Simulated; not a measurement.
input.yaml

```yaml
crystal:
  lattice:
    - [14.0, 0.0, 0.0]
    - [0.0, 14.4, 0.0]
    - [0.0, 0.0, 14.8]
  atoms:
    - { symbol: Lu, position: [0.5, 0.5, 0.5], spin: 1.0 }
  symmetry: { detect: false, time_reversal: true }
hamiltonian:
  xc: lda
  pseudopotentials:
    kind: paw
    paw:
      Lu: "pseudopotentials/Lu.paw"
basis:
  ecutwfc: 420
  fft_grid_basis: typed
kpoints:
  mp_grid: { grid: [1, 1, 1], shift: [0, 0, 0] }
magnetization:
  spin_polarized: true
scf:
  occupations: { method: fermi_dirac, width: 0.01 }
```

Terminal output

```
Warning: the record states the generating functional pbe (its physics header spells it `PBE`), which answers neither for hamiltonian.xc's functional nor for the lda family's — results may be inconsistent (PPs are generated against a specific XC)
Engine: dft, aarch64-unknown-linux-gnu
Pseudopotentials: kind: paw
Pseudopotential: Lu, paw, valence charge 25, recommended cutoff 420 eV (normal) 
Functional definition: SPW92
  exchange = slater_x
  correlation = pw_c
Crystal: 1 atoms, lattice volume = 2983.680 Å³
Basis set: ecut = 420 eV, 58327 PW (Γ)
Bands: 17, of which v1, the nominal top of the filled ones, is band 13 counted from 1 (12 counted from 0)
Symmetry: 1 space group operations
k-points: 1
Non-local potential: Lu, projectors of the file, l = 0: 3, l = 1: 2, l = 2: 2, l = 3: 3
PAW form: soft (Blöchl's): semilocal exchange-correlation on the pseudo side does not see the compensation charge
PAW frozen core: Lu, regenerated for the run's functional, and the local potential with it (the file was generated under x = pbe(κ = 0.804, μ = 0.2195149727645171), c = pbe(β = 0.06672455060314922))
PAW one-centre angular grid: Lu, 590 points (default); XC on 64 Gauss nodes
Initial density: superposition of atomic densities (neutral atoms: chi_scale 0, normalization atom)
Starting moments: Σ|m| = 1 μB on 1 of 1 site
Initial wavefunctions: pseudopotential atomic-orbital guess
Functional: x = slater, c = lda
iter 1 solved again at ethr=3.45e-4 eV; its pass at ethr=3.10e-3 eV (dr2=8.63e-2 eV) is discarded
SCF iter   1: F=—  HF=-14488.044641 eV  |F-HF|=—  |Δ(HF+E_count)|=         —  Δρ=2.18e-3 (↑2.18e-3 ↓8.97e-4)  dr2=8.70e-2  dr2_m=3.80e-2  M=1.000 μB ∫|m|=1.001 μB  β_m=0.30  ethr=3.45e-4  ⟨swp⟩=1.0  Hψ=434  notcnv=0
Mixer restart at iter 1: flushing history
automatic band count: the SCF goes on with 21 bands, as 17 were too few: the levels above may hold too much charge
SCF iter   2: F=—  HF=-14488.040204 eV  |F-HF|=—  |Δ(HF+E_count)|=   4.44e-3  Δρ=1.58e-3 (↑1.58e-3 ↓4.86e-4)  dr2=4.09e-2  dr2_m=1.99e-2  M=1.000 μB ∫|m|=1.002 μB  β_m=0.53  ethr=3.45e-4  ⟨swp⟩=3.0  Hψ=77  notcnv=0
SCF iter   3: F=—  HF=-14488.053406 eV  |F-HF|=—  |Δ(HF+E_count)|=   1.32e-2  Δρ=4.44e-4 (↑4.44e-4 ↓3.43e-4)  dr2=8.29e-3  dr2_m=1.47e-3  M=1.000 μB ∫|m|=1.003 μB  β_m=0.48  ethr=1.64e-4  ⟨swp⟩=3.0  Hψ=89  notcnv=0  defer=1
SCF iter   4: F=—  HF=-14488.048097 eV  |F-HF|=—  |Δ(HF+E_count)|=   5.31e-3  Δρ=6.42e-5 (↑6.42e-5 ↓3.65e-5)  dr2=1.49e-4  dr2_m=1.47e-5  M=1.000 μB ∫|m|=1.003 μB  β_m=0.74  ethr=3.32e-5  ⟨swp⟩=3.0  Hψ=106  notcnv=0  defer=1
SCF iter   5: F=—  HF=-14488.048386 eV  |F-HF|=—  |Δ(HF+E_count)|=   2.89e-4  Δρ=3.08e-5 (↑3.08e-5 ↓8.64e-6)  dr2=4.54e-5  dr2_m=4.90e-6  M=1.000 μB ∫|m|=1.003 μB  β_m=0.66  ethr=5.97e-7  ⟨swp⟩=2.5  Hψ=92  notcnv=0  defer=1
SCF iter   6: F=—  HF=-14488.048389 eV  |F-HF|=—  |Δ(HF+E_count)|=   3.23e-6  Δρ=7.95e-6 (↑7.95e-6 ↓2.10e-6)  dr2=2.62e-6  dr2_m=3.07e-7  M=1.000 μB ∫|m|=1.003 μB  β_m=0.60  ethr=1.81e-7  ⟨swp⟩=3.0  Hψ=71  notcnv=0  defer=1
...
iter 13 met the thresholds in force, and the SCF goes on: an eigenvalue changes by 2.93 meV, over its tolerance of 1.00 meV (output.eigenvalues, Limitations)
SCF iter  13: F=-14488.048390 eV  HF=-14488.048390 eV  |F-HF|=7.54e-9  |Δ(HF+E_count)|=   1.73e-7  Δρ=1.06e-6 (↑1.06e-6 ↓5.47e-8)  dr2=3.08e-8  dr2_m=7.80e-9  M=1.000 μB ∫|m|=1.003 μB  β_m=0.96  ethr=7.34e-12  ⟨swp⟩=1.0  Hψ=120  notcnv=0  recentre
iter 14 met the thresholds in force, and the SCF goes on: an eigenvalue changes by 2.79 meV, over its tolerance of 1.00 meV (output.eigenvalues, Limitations)
SCF iter  14: F=-14488.048390 eV  HF=-14488.048390 eV  |F-HF|=6.11e-9  |Δ(HF+E_count)|=  5.07e-10  Δρ=9.60e-7 (↑9.60e-7 ↓6.11e-8)  dr2=2.52e-8  dr2_m=6.39e-9  M=1.000 μB ∫|m|=1.003 μB  β_m=1.00  ethr=7.34e-12  ⟨swp⟩=1.0  Hψ=118  notcnv=0
Mixer restart at iter 14: flushing history
iter 15 met the thresholds in force, and the SCF goes on: an eigenvalue changes by 1.51 meV, over its tolerance of 1.00 meV (output.eigenvalues, Limitations)
SCF iter  15: F=-14488.048390 eV  HF=-14488.048390 eV  |F-HF|=9.71e-9  |Δ(HF+E_count)|=   2.30e-9  Δρ=5.09e-7 (↑5.09e-7 ↓1.41e-7)  dr2=9.11e-9  dr2_m=1.55e-9  M=1.000 μB ∫|m|=1.003 μB  β_m=1.00  ethr=7.34e-12  ⟨swp⟩=1.0  Hψ=119  notcnv=0  κ⁻¹=1.0e0(r=1)
iter 16 met the thresholds in force, and the SCF goes on: an eigenvalue changes by 1.45 meV, over its tolerance of 1.00 meV (output.eigenvalues, Limitations)
SCF iter  16: F=-14488.048390 eV  HF=-14488.048390 eV  |F-HF|=4.57e-9  |Δ(HF+E_count)|=  9.09e-10  Δρ=5.73e-7 (↑5.73e-7 ↓8.93e-8)  dr2=8.84e-9  dr2_m=2.30e-9  M=1.000 μB ∫|m|=1.003 μB  β_m=1.00  ethr=7.34e-12  ⟨swp⟩=1.0  Hψ=119  notcnv=0  κ⁻¹=2.0e-2(r=2)
SCF iter  17: F=-14488.048390 eV  HF=-14488.048390 eV  |F-HF|=1.85e-9  |Δ(HF+E_count)|=  5.82e-11  Δρ=6.13e-7 (↑6.13e-7 ↓2.13e-8)  dr2=9.98e-9  dr2_m=2.63e-9  M=1.000 μB ∫|m|=1.003 μB  ethr=7.34e-12  ⟨swp⟩=1.0  Hψ=118  notcnv=0
SCF 1 converged in 17 iterations: F = -14488.048390 eV  dr2 = 9.98e-9
iteration 17: the least curvature of the free energy that was read at this close is 0.003 (0.074 in the run's own bands): near zero (its residual is 0.004), and the free energy falls along no way that was tried (none was if the reading's last walks met no value under 0.05)
smearing (spin ↑): bands 12 to 13 share 1.000 electrons (bands counted from 0; each is filled to between 0.4987 and 0.5013 of a full level; at each k-point the levels lie within 1.0e-4 eV, against a smearing width of 0.0100 eV). The entropy term TS of this state is 0.0139 eV
SCF converged after 17 iterations
an eigenvalue changed by more than its tolerance at an iteration that met the thresholds in force, so the SCF went on 4 times, its first undamped step at iteration 14: the last check found none over its tolerance
Magnetization: 1.0000 μB (13.0000 up, 12.0000 down)
Absolute magnetization: 1.0141 μB (∫|ρ↑−ρ↓|, with the PAW one-centre terms)
Spin contamination: 0.0009 ħ² per cell (⟨S²⟩ above its minimum at these occupations)
Per-site moments (μB) at R_I (Å): [(0.9996409209401335, 5.775)]
Free energy (F): -14488.048390 eV
Harris-Foulkes:  -14488.048390 eV  (|F-HF|=1.85e-9)
Internal energy: -14488.034527 eV  (E = F + TS)
E sigma→0 (E₀):  -14488.041458 eV
Entropy (-TS):   -0.013863 eV (-13.863 meV/atom)
Fermi energy:    -1.988882 eV
--- Per-component energies (eV) ---
  E_band       = -456.568957
  E_kinetic    = 410.402496
  E_local      = -12967.915084  (includes V_loc(G=0)·N_el)
  E_nonlocal   = 594.202035
  E_hartree    = 5706.982306
  E_xc         = -209.197402
  E_vxc        = -248.539873  (∫ρ·V_xc dr)
  E_paw        = -7138.661421  (= ΣΔE_a)
  E_vpaw       = 341.316405  (= ΣTr[D̂ρ^β])
  E_aug_tail   = 0.000030  (compensation charges beyond the density's cutoff)
  E_ewald      = -886.166123
  E_core_change = 2.318635  (= ΣΔE_core)
  E_smearing   = -0.013863  (= −TS)
  E_closure    = -0.000000  (closes the sum)
  Σ components = -14488.048390   (vs F -14488.048390, Δ=0.00e0)
--- Band table (eV) ---
  k-point 0 ↑: bands = ["-60.9948", "-31.6690", "-31.6686", "-31.6680", "-9.6640", "-9.6526", "-9.6526", "-9.6525", "-9.6425", "-9.6423", "-9.6420", "-4.7503", "-1.9889", "-1.9888", "-1.8244", "-1.8240", "-1.8237", "-1.2723", "-1.2712", "-1.2697", "-0.0945"]
  k-point 0 ↓: bands = ["-60.7704", "-31.3493", "-31.3486", "-31.3475", "-9.6418", "-9.5943", "-9.5942", "-9.5941", "-9.5561", "-9.5558", "-9.5553", "-4.3734", "-1.5167", "-1.5162", "-1.5158", "-1.3974", "-1.3961", "-1.0724", "-1.0706", "-1.0682", "-0.0683"]
```

Cost: the run behind this took 71 s on 2 threads (processor not recorded). The program was a development build.
